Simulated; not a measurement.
ZnF$_{2}$: frozen-core PAW against all-electron methods

```
CELL_PARAMETERS angstrom
3.17745 0.00000 0.00000
-1.58872 2.75175 0.00000
0.00000 0.00000 5.10194
ATOMIC_POSITIONS crystal
Zn 0.00000 0.00000 0.00000
F 0.33333 0.66667 0.19165
F 0.66667 0.33333 0.80835
```

Atom numbers follow the list: Zn1, F2, F3.

The cell was built from the CdI2 type and relaxed in the same program, and has space group P-3m1; it needn't be a known or the stable phase.

Levels of theory: DFT, PBE, PAW with the program's default frozen-core files, scalar-relativistic; DFT, PBE, all-electron PAW with datasets made for the crystal, scalar-relativistic; DFT, PBE, all-electron LAPW, scalar-relativistic.

For PAW: a Γ-centred 14×14×8 k mesh, Fermi–Dirac smearing of 0.05 eV, cutoff 420 eV, no spin polarisation. The crystal-made all-electron datasets (AE datasets) take a cutoff of 400 eV at this cell. LAPW targets a basis error of 1 meV/atom. The runs share mesh, smearing and spin set-up. Plane-wave (PAW) pressures include the program's estimate of the Pulay term.

Stress and pressure are positive in compression.

Levels count from the top of the valence band.

```json
{"quantity": "pressure (GPa)", "PAW": "0.01", "AE datasets": "-0.06", "LAPW": "-0.06"}
{"quantity": "stress xx (GPa)", "PAW": "-0.01", "AE datasets": "-0.10", "LAPW": "-0.09"}
{"quantity": "stress zz (GPa)", "PAW": "?", "AE datasets": "0.01", "LAPW": "0.01"}
{"quantity": "band gap (eV)", "PAW": "4.169", "AE datasets": "4.187", "LAPW": "4.186"}
{"quantity": "highest filled level at A (eV)", "PAW": "0.000", "AE datasets": "0.000", "LAPW": "0.000"}
{"quantity": "lowest empty level at A (eV)", "PAW": "5.044", "AE datasets": "5.064", "LAPW": "5.064"}
{"quantity": "highest filled level at H (eV)", "PAW": "-0.269", "AE datasets": "-0.261", "LAPW": "-0.261"}
{"quantity": "lowest empty level at H (eV)", "PAW": "8.926", "AE datasets": "8.949", "LAPW": "8.948"}
{"quantity": "highest filled level at M (eV)", "PAW": "-0.028", "AE datasets": "-0.024", "LAPW": "-0.024"}
{"quantity": "lowest empty level at M (eV)", "PAW": "8.382", "AE datasets": "8.404", "LAPW": "8.404"}
{"quantity": "field gradient Vzz at Zn1 (10²¹ V/m²)", "PAW": "?", "AE datasets": "?", "LAPW": "–"}
{"quantity": "field gradient Vzz at F2 (10²¹ V/m²)", "PAW": "-4.60", "AE datasets": "-4.57", "LAPW": "–"}
```

**Question.** Fill in "PAW" for the row "stress zz (GPa)".

**Answer.** 0.05.

**Question.** Fill in "AE datasets" for the row "field gradient Vzz at Zn1 (10²¹ V/m²)".

**Answer.** 3.99.

**Question.** Fill in "PAW" for the row "field gradient Vzz at Zn1 (10²¹ V/m²)".

**Answer.** 3.89.

Cost: 3 timed runs behind this (inputs of 3 atoms) took 30 to 77 s of wall time each, on one thread (processor not recorded). The program was a development build.
